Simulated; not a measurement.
The calculation used DFT PBE, scalar-relativistic, plane waves, PAW. All cells share a 420 eV cutoff and Γ-centred k meshes spaced at most about 0.3 Å⁻¹ (about 0.25 or finer for metals, 2π included). No spin polarisation.

All energies are static (0 K, no zero-point motion).

Two relaxed structures of Zn3SnO3:

A.

```yaml
crystal:
  lattice:
    - [1.63792, 0.94565, 11.06895]
    - [-1.63792, 0.94565, 11.06895]
    - [0.00000, -1.89130, 11.06895]
  atoms:
    - { symbol: Zn, position: [0.66620, 0.66620, 0.66620] }
    - { symbol: Zn, position: [0.25301, 0.25301, 0.25301] }
    - { symbol: Zn, position: [0.50569, 0.50569, 0.50569] }
    - { symbol: Sn, position: [0.42043, 0.42043, 0.42043] }
    - { symbol: O, position: [0.35274, 0.35274, 0.35274] }
    - { symbol: O, position: [0.60603, 0.60603, 0.60603] }
    - { symbol: O, position: [0.19238, 0.19238, 0.19238] }
```

B.

```yaml
crystal:
  lattice:
    - [3.03128, 0.00000, 0.00000]
    - [0.00000, 3.03128, 0.00000]
    - [0.00000, 0.00000, 9.98984]
  atoms:
    - { symbol: Zn, position: [0.50000, 0.50000, 0.21832] }
    - { symbol: Zn, position: [0.50000, 0.50000, 0.78168] }
    - { symbol: Zn, position: [0.00000, 0.00000, 0.00000] }
    - { symbol: Sn, position: [0.00000, 0.00000, 0.50000] }
    - { symbol: O, position: [0.00000, 0.00000, 0.22057] }
    - { symbol: O, position: [0.00000, 0.00000, 0.77943] }
    - { symbol: O, position: [0.50000, 0.50000, 0.00000] }
```

Task: Which form is favoured at zero pressure, and by what margin per atom?

Result: A is lower, by 168 meV/atom. A has space group R3m (No. 160), 14.7 Å³/atom and no gap on its mesh; B has space group P4/mmm (No. 123), 13.1 Å³/atom and no gap. Counting O atoms around Sn and Zn (those within 1.25 times the shortest such distance or 1.15 times the sum of covalent radii, 1.27 where that leaves under three; the shortest distance is added where it exceeds 1.18 times the sum of covalent radii; a slash parts the counts of unlike sites), A has Zn 3/4, Sn 1 and B has Zn 5/6, Sn 2 from 2.8 Å. The lower one is the more open, so pressure narrows the difference. Origin: A, invented, then shaken at random and relaxed again; B, invented.

Cells relaxed within their symmetry can be saddle points.
